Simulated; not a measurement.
Theory: DFT PBE, scalar-relativistic, plane waves, PAW. Settings: cutoff 420 eV, Γ-centred meshes spaced at most about 0.3 Å⁻¹, and about 0.25 Å⁻¹ or finer for metals (2π included), Gaussian smearing. No spin polarisation.

All energies are static (0 K, no zero-point motion).

Question: Order these relaxed structures of Te₄W by energy, lowest first, with the energy over the lowest of them.
A.

Space group P-1 (No. 2). a = 6.517 Å, b = 6.878 Å, c = 6.932 Å, α = 97.56°, β = 92.24°, γ = 90.01°
```csv
atom,site,symmetry,x,y,z
Te,2i,1,0.6950,0.4843,0.8670
Te,2i,1,0.6757,0.0185,0.1479
Te,2i,1,0.1448,0.0394,0.3178
Te,2i,1,0.8831,0.5337,0.2892
W,2i,1,0.9999,0.2128,0.0005
```

B.

Space group P4/mcc (No. 124). a = 6.707 Å, b = 6.707 Å, c = 6.807 Å, α = 90.00°, β = 90.00°, γ = 90.00°
| atom | site | symmetry | x | y | z |
| --- | --- | --- | --- | --- | --- |
| Te | 8m | m.. | 0.8622 | 0.3099 | 0.5000 |
| W | 2a | 422 | 0.0000 | 0.0000 | 0.7500 |

C.

Space group Immm (No. 71). a = 3.296 Å, b = 8.151 Å, c = 11.158 Å, α = 90.00°, β = 90.00°, γ = 90.00°
| atom | site | symmetry | x | y | z |
| --- | --- | --- | --- | --- | --- |
| Te | 4h | m2m | 0.5000 | 0.7613 | 0.0000 |
| Te | 4j | mm2 | 0.0000 | 0.5000 | 0.7517 |
| W | 2d | mmm | 0.0000 | 0.5000 | 0.0000 |

Answer: A (0 meV/atom), B (62 meV/atom), C (184 meV/atom). Counting Te atoms around W (those within 1.25 times the shortest such distance or 1.15 times the sum of covalent radii): A has W 8; B has W 8; C has W 6. A holds Te–Te units of three or more atoms (shortest 2.99 Å) (bonds between like non-metal atoms; other contacts aren't counted). Origin: A, invented, then shaken at random and relaxed again; B and C, invented.

These runs have no spin–orbit coupling, which can matter for Te and W. Cells relaxed within their symmetry can be saddle points. Some structure types and database cells were kept out of the candidates from the start, so a known form may be missing.
